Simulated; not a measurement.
## LaAs in the rocksalt structure

The computed numbers are results of PBE with spin–orbit coupling (two-component spinors) in a plane-wave PAW code at 420 eV, Γ-centred 10×10×10 mesh, 0.05 eV Gaussian smearing; PAW files: the program's generated set soft_2.

```
CELL_PARAMETERS angstrom
0.00000 3.09660 3.09660
3.09660 0.00000 3.09660
3.09660 3.09660 0.00000
ATOMIC_POSITIONS crystal
La 0.50000 0.50000 0.50000
As 0.00000 0.00000 0.00000
```

The start was a prototype's sites filled with these elements; the Crystallography Open Database holds the compound in this structure.

The run above is the reference. The same cell was run again with other input settings; several of them aren't fit for production, so the rows show the settings' effect and aren't properties of the material.

```tsv
keys changed	outcome	ΔE (meV/atom)	P (GPa)	gap on the mesh (eV)	cell moment (μB)	largest force component (eV/Å)	SCF iterations	rough core-seconds	new warnings
none (reference)	converged	0.0	0.0	metal	0.00 (no moment typed)	0.000	–	–	–
hamiltonian.hubbard: {"sites": [{"species": "La", "l": "f", "u_eff": 2.0}], "double_counting": "amf"}	converged	–	0.0	metal	0.00 (no moment typed)	0.000	7	70	filled band counts differ across k points
basis.ecutwfc: 420 → "600 eV"	converged	-0.5	0.0	metal	0.00 (no moment typed)	0.000	7	70	–
scf.n_extra_bands: 32; basis.ecutrho_ratio: 4 → 8	converged	0.0	0.0	metal	0.00 (no moment typed)	0.000	7	60	–
scf.occupations.width: 0.05 → 0.2; accuracy: "low"; scf.mixing.algorithm: "anderson"; scf.mixing.beta: 0.1; scf.mixing.ndim: 4	converged	-0.1	0.0	metal	0.00 (no moment typed)	0.000	31	90	–
```

These changes also left energy (to 0.1 meV/atom), pressure, gap, moment and forces as in the reference: scf.occupations.method: "gaussian" → "cold"; scf.occupations.width: 0.05 → 0.005.

ΔE is the energy with the smearing extrapolated to zero. It is left out where the change alters the Hamiltonian or the spin treatment. The varied runs start from atomic densities (corrected by the program's trained start where that serves), with the default search for lower states unless a row changes it.

Q: What happens with these changes: basis.ecutwfc: 420 → "25.7 Ry"; scf.eigensolver.kind: "davidson"?

A: outcome converged, ΔE (meV/atom) 3.4, P (GPa) 0.0, gap on the mesh (eV) metal, cell moment (μB) 0.00 (no moment typed), largest force component (eV/Å) 0.000, SCF iterations 9, rough core-seconds 40, new warnings cutoff below recommended.

Q: What happens with these changes: kpoints.mp_grid.grid: [10, 10, 10] → [3, 3, 3]?

A: outcome converged, ΔE (meV/atom) 96.7, P (GPa) 0.7, gap on the mesh (eV) 0 (bands touch), cell moment (μB) 0.00 (no moment typed), largest force component (eV/Å) 0.000, SCF iterations 8, rough core-seconds 5.

2 further runs (cut off, refused for memory, with changed atoms or starts, or in doubt) are left out.
